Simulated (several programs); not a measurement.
## What each method gives for CdF2 (2H monolayer)

CdF2 (2H monolayer), relaxed with r2SCAN in the unnamed code, was computed with several methods. The sheet's in-plane cell has a = 3.284 Å, b = 3.284 Å (γ = 120.0°), and its outermost atoms lie 2.47 Å apart along the normal. Cd has 6 F at 2.26 Å; F has 3 Cd at 2.26 Å. Computed, not measured; no magnetism was allowed, and whether the structure is a known phase isn't checked.

```
CELL_PARAMETERS angstrom
3.28410 0.00000 0.00000
-1.64205 2.84412 0.00000
0.00000 0.00000 28.58683
ATOMIC_POSITIONS crystal
Cd 0.33333 0.66667 0.31483
F 0.66667 0.33333 0.35802
F 0.66667 0.33333 0.27164
```
Periodic in the plane only; c spans the vacuum.

Gaps and times are for a single point on this cell. Times are rough, from shared hosts (AMD EPYC 7R13 Processor; Arm Neoverse V1; NVIDIA H100 80GB HBM3). Each method has its own mesh and cell size. PM6 (MOPAC), PM7 (MOPAC), GFN1-xTB (tblite), GFN2-xTB (tblite) treat a cluster of cells at its zone centre, which samples few k points: where these miss a band edge, the gap comes out too large for that reason alone. Gaps from k meshes are read at a limited set of points (mesh, symmetry points, PBE's band edges), so each method's own least gap may be somewhat smaller. xTB and the PM methods were fitted mostly to molecules, and can miss a solid's gap by electronvolts. Minimal bases can be far off for gaps. Times of the plane-wave ladder aren't listed, since it ran on unlike processors and cards. d marks a direct gap, i an indirect one (no mark: not told apart).

```tsv
method	kind	gap (eV)	atoms computed	processor time
PM6 (MOPAC)	semi-empirical	4.32	cluster	–
PM7 (MOPAC)	semi-empirical	8.79	cluster	–
GFN1-xTB (tblite)	tight binding	1.44	cluster	–
GFN2-xTB (tblite)	tight binding	3.65	cluster	–
light PBE (260 eV and a coarse mesh)	light plane-wave	3.10 i	3	3.5 s
PBE+SOC	semilocal	3.08 i	3	–
PBE/single zeta (GPAW)	small basis	2.53 i	3	–
LDA	semilocal	2.90 i	3	–
PBE	semilocal	3.08 i	3	–
LC-ωPBE	hybrid	10.83 i	3	–
r2SCAN0	hybrid	6.22 i	3	–
HSE06	hybrid	5.05 i	3	–
r2SCAN	semilocal	3.66 i	3	–
PBE0	hybrid	5.81 i	3	–
HSE06+SOC	hybrid	5.04 i	3	–
```

Against HSE06 (5.05 eV) and with closed or daggered gaps left aside, the nearest gap at the points sampled is that of HSE06+SOC (-0.01 eV) and the farthest that of LC-ωPBE (+5.78 eV). HSE06 is only a yardstick of convenience: for gaps this wide it usually falls short of measured ones, so a larger value can be the better one.

Runs without a result: GLLB-SC (GPAW) (single point).

Only the rows marked +SOC include spin-orbit coupling.
